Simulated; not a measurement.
Theory: DFT PBE, scalar-relativistic, plane waves, PAW. All cells share a 420 eV cutoff and Γ-centred k meshes spaced at most about 0.3 Å⁻¹ (about 0.25 or finer for metals, 2π included). No spin polarisation.

Each guess is relaxed in cell and atoms at zero pressure, on a coarse mesh first where it starts far from rest and then on a converged one. The steps can't lower the symmetry of the start, but it can rise. Energies are static (0 K, no zero-point motion).

Two unrelaxed guesses for La2SbAs3:

A.

```cif
data_structure
_symmetry_space_group_name_H-M 'P-3m1'
_symmetry_Int_Tables_number 164
_cell_length_a 4.9050
_cell_length_b 4.9050
_cell_length_c 7.9863
_cell_angle_alpha 90.000
_cell_angle_beta 90.000
_cell_angle_gamma 120.000
_cell_volume 166.40
loop_
_atom_site_label
_atom_site_type_symbol
_atom_site_symmetry_multiplicity
_atom_site_Wyckoff_symbol
_atom_site_fract_x
_atom_site_fract_y
_atom_site_fract_z
_atom_site_occupancy
La1 La 2 d 0.33333 0.66667 0.26270 1
Sb1 Sb 1 a 0.00000 0.00000 0.00000 1
As1 As 1 b 0.00000 0.00000 0.50000 1
As2 As 2 d 0.66667 0.33333 0.36212 1
```

B.

```cif
data_structure
_symmetry_space_group_name_H-M 'P4/mmm'
_symmetry_Int_Tables_number 123
_cell_length_a 3.7233
_cell_length_b 3.7233
_cell_length_c 11.2726
_cell_angle_alpha 90.000
_cell_angle_beta 90.000
_cell_angle_gamma 90.000
_cell_volume 156.27
loop_
_atom_site_label
_atom_site_type_symbol
_atom_site_symmetry_multiplicity
_atom_site_Wyckoff_symbol
_atom_site_fract_x
_atom_site_fract_y
_atom_site_fract_z
_atom_site_occupancy
La1 La 2 h 0.50000 0.50000 0.32482 1
Sb1 Sb 1 c 0.50000 0.50000 0.00000 1
As1 As 2 g 0.00000 0.00000 0.83907 1
As2 As 1 b 0.00000 0.00000 0.50000 1
```

**Question.** Do they relax into the same structure? If not, which is lower?

**Answer.** No. A ends lower, by 13 meV/atom. A: P-3m1 at 27.7 Å³/atom → P-3m1 at 27.6 Å³/atom; B: P4/mmm at 26.0 Å³/atom → P4/mmm at 25.4 Å³/atom. The shortest distance is 2.82 Å (As–As) in the end of A and 3.09 Å (La–Sb) in the end of B. End of A. Conventional cell: a = 4.742 Å, c = 8.508 Å. Around La lie 4 As at 3.06–3.24 Å, 3 Sb at 3.31 Å and 3 As at 3.64 Å; Sb is surrounded by 6 La at 3.31 Å; around As on a site of symmetry -3m lie 6 As at 2.82 Å and 6 La at 3.64 Å; 1 more site not described. End of B. Conventional cell: a = 3.970 Å, c = 9.679 Å. La has 1 Sb at 3.09 Å, 8 As at 3.13–3.31 Å, 1 La at 3.49 Å and 4 La at 3.97 Å; Sb has 2 La at 3.09 Å, 8 As at 3.29 Å and 4 Sb at 3.97 Å; As on a site of symmetry 4mm has 1 As at 3.12 Å, 4 La at 3.13 Å, 4 Sb at 3.29 Å, 1 As at 3.43 Å and 4 As at 3.97 Å; 1 more site not described.

Ends held by symmetry can be saddle points. Neither end is the lowest form computed: that has space group P-6m2 (No. 187) and lies 14 meV/atom below the better end. For metals, differences of a few meV/atom aren't resolved. Spin–orbit coupling, which can matter for Sb, is left out. Some candidate types were left out of the draw beforehand, so a known form may be missing.
